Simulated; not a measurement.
Theory: DFT PBE, scalar-relativistic, plane waves, PAW. Settings: cutoff 420 eV, Γ-centred meshes spaced at most about 0.3 Å⁻¹, and about 0.25 Å⁻¹ or finer for metals (2π included), Gaussian smearing. No spin polarisation.

Temperature and zero-point effects are left out.

Two relaxed structures of CdTeS₄:

A.

```
CELL_PARAMETERS angstrom
3.97610 0.00000 0.00000
-1.98805 3.44340 0.00000
0.00000 0.00000 10.81847
ATOMIC_POSITIONS crystal
Cd 0.00000 0.00000 0.00000
Te 0.00000 0.00000 0.50000
S 0.66667 0.33333 0.11138
S 0.66667 0.33333 0.88862
S 0.33333 0.66667 0.34808
S 0.33333 0.66667 0.65192
```

B.

```
CELL_PARAMETERS angstrom
5.16603 0.00000 0.00000
-2.58302 4.47391 0.00000
0.00000 0.00000 7.65176
ATOMIC_POSITIONS crystal
Cd 0.00000 0.00000 0.00000
Te 0.66667 0.33333 0.00000
S 0.33333 0.66667 0.00000
S 0.19921 0.39842 0.50000
S 0.60158 0.80079 0.50000
S 0.19921 0.80079 0.50000
```

Question: Which form is favoured at zero pressure, and by what margin per atom?

Answer: A is lower, by 193 meV/atom. A has space group P-6m2 (No. 187), 24.7 Å³/atom and no gap on its mesh; B has space group P-6m2 (No. 187), 29.5 Å³/atom and no gap. Counting S or Te atoms around Cd (for each partner element, those within 1.25 times its shortest distance or 1.15 times the sum of covalent radii, where it is the nearest in units of that sum or under 1.3; a plus sign parts groups by distance over the sum of covalent radii), A has Cd 6 and B has Cd 3+3. A holds S–S pairs (shortest 2.41 Å); B holds S–S units of three or more atoms (shortest 2.08 Å). Even the lower one lies +0.25 eV/atom against the reference forms of the elements (uncorrected), so neither is stable at this level. In A, Cd has 6 S at 2.59 Å; Te has 6 S at 2.82 Å; around S on its first site lie 1 S at 2.41 Å and 3 Cd at 2.59 Å; 1 more site not described. In B, around Cd lie 3 S at 2.98 Å and 3 Te at 2.98 Å; around Te lie 3 Cd at 2.98 Å and 3 S at 2.98 Å; S on a site of symmetry -6m2 has 3 Cd at 2.98 Å and 3 Te at 2.98 Å; 1 more site not described. Both come from invented guesses.

Weakly bound directions are ill-defined at this level, which has no dispersion term (P-6m2 at 24.7 Å³/atom, P-6m2 at 29.5 Å³/atom), and this can change margins and order among such cells. Spin–orbit coupling, which can matter for Te, is left out. Cells relaxed within their symmetry can be saddle points.
